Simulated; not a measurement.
TiP:

```
CELL_PARAMETERS angstrom
0.00000 2.77530 2.77530
2.77530 0.00000 2.77530
2.77530 2.77530 0.00000
ATOMIC_POSITIONS crystal
Ti 0.50000 0.50000 0.50000
P 0.25000 0.25000 0.25000
```

The cell was built by a generator and needn't be a form met in nature.

Base run:

```yaml
Program: an electronic-structure code
Functional: LDA
Potentials_or_basis: built-in PAW
Cutoff: "420 eV (not typed: the program's choice for these potentials)"
k_mesh: 8 × 8 × 8
Occupations: fermi-dirac, width 0.05 eV
Spin: no spin polarisation
Hubbard_terms: Ti d U = 6 eV
```

Its results: band gap on the k mesh none (metal or under the smearing width); pressure 0.7 GPa.

Question: The run is repeated on the same cell with these changes: hubbard terms from Ti d U = 6 eV to Ti d U = 1 eV. What comes out?

Answer: Band gap on the k mesh none (metal or under the smearing width); pressure -4.4 GPa.

Caveats: U without spin polarisation on a metal has little footing; the PAW data sets come from PBE, with cores solved anew for the run's functional, which leaves a small shift of forces and pressure; the U is typed as a test and isn't derived for this compound.

Of two timed runs behind this (LDA+U band structure; inputs of 2 atoms), the shorter needed 1.1 s of wall time and the longer 1.2 s, on 2 threads of AMD EPYC 9R45 (Zen 5). The hosts were shared, so the times are rough. The program was a development build.
